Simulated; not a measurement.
Input and command of a calculation (plane waves; scalar-relativistic PAW potentials unless the input names others):

```yaml
crystal:
  lattice:
    - [0.0, 2.1634723056, 2.1634723056]
    - [2.1634723056, 0.0, 2.1634723056]
    - [2.1634723056, 2.1634723056, 0.0]
  atoms:
    - { symbol: Be, position: [0.75, 0.75, 0.75] }
    - { symbol: Be, position: [0.25, 0.25, 0.25] }
    - { symbol: C, position: [0.0, 0.0, 0.0] }
basis:
  ecutwfc: 420
kpoints:
  mp_grid: { grid: [12, 12, 12] }
hamiltonian:
  xc: PBE-sol
scf:
  occupations: { method: gaussian, width: 0.02 }
  max_iter: 100
output:
  forces: true
  eigenvalues: true
  stress: true
relax:
  adjacent_minimum: "off"
  f_tol: 0.01
  max_steps: 80
  cell: { stress_tol: 0.05 }
```

```bash
dft run input.yaml --threads 1 --pin off --max-ram 2560MiB --backend cpu --events-out ev --progress --plain --runs-dir out
```

Problem. What will the program do with this input?

Solution. The program refuses it, because of an unknown functional (hamiltonian.xc: "pbe" → "PBE-sol"; the functional meant is spelt pbesol). With the sound run's settings it is accepted.

Abridged log:
```
Error: YAML parse error: error: line 15 column 7: hamiltonian.xc: unknown variant `PBE-sol`, expected one of `lda`, `lda-pw`, `pw92`, `pbe`, `pbesol`, `rpbe`, `revpbe`, `blyp`, `pbe0`, `revpbe0`, `b3lyp`, `b3lyp5`, `hse06`, `wpbeh`, `hiss`, `lc_wpbe`, `cam_b3lyp`, `hf`, `r2scan`, `r2scanh`, `r2scan0`, `r2scan50`
  --> <input>:15:7
   |
13 |   mp_grid: { grid: [12, 12, 12] }
14 | hamiltonian:
15 |   xc: PBE-sol
   |       ^ hamiltonian.xc: unknown variant `PBE-sol`, expected one of `lda`, `lda-pw`, `pw92`, `pbe`, `pbesol`, `rpbe`, `revpbe`, `blyp`, `pbe0`, `revpbe0`, `b3lyp`, `b3lyp5`, `hse06`, `wpbeh`, `hiss`, `lc_wpbe`, `cam_b3lyp`, `hf`, `r2scan`, `r2scanh`, `r2scan0`, `r2scan50`
16 | scf:
17 |   occupations: { method: gaussian, width: 0.02 }
   |
```